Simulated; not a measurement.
# TaBiO (P4/nmm) at 2 levels of theory

One geometry, relaxed with PBE; plane waves with PAW potentials, scalar-relativistic. Collinear spin in the rows PBE; the others have none, so their zero moments are imposed. Gaps are the least over mesh and band path; pressure is positive in compression.

```yaml
crystal:
  lattice:
    - [3.51248, 0.00000, 0.00000]
    - [0.00000, 3.51248, 0.00000]
    - [0.00000, 0.00000, 9.81252]
  atoms:
    - { symbol: Ta, position: [0.00000, 0.50000, 0.87696] }
    - { symbol: Ta, position: [0.50000, 0.00000, 0.12304] }
    - { symbol: Bi, position: [0.50000, 0.00000, 0.68287] }
    - { symbol: Bi, position: [0.00000, 0.50000, 0.31713] }
    - { symbol: O, position: [0.50000, 0.50000, 0.00000] }
    - { symbol: O, position: [0.00000, 0.00000, 0.00000] }
```

```csv
level,cutoff (eV),k mesh,gap (eV),pressure (GPa),largest moment (μB)
PBE,420,10×10×4,0,0.0,0.23
```

Problem. What comes out on the same cell with r2SCAN?

Solution.
```
 level  cutoff (eV)   k mesh  gap (eV)  pressure (GPa)  largest moment (μB)
r2SCAN          500  10×10×4         0            -2.7                 0.00
```

Spin-orbit coupling matters for the bands of heavy elements and is left out. The cell holds layers, chains or molecules and no dispersion correction was added, so their binding is poorly described.

The structure comes from a proposed guess; another structure or a mixture of phases may lie lower.

Time and hardware: 4 of the runs behind this (inputs of 6 atoms) needed 30 s to 5.6 min of wall time each, on one thread of Arm Neoverse V2. Among them: PBE cell relaxation (2 runs), 30 s to 5.6 min each; r2SCAN single point, 3.1 min. Each time covers all that its run computed. The hosts were shared, so the times are rough. The program was a development build.
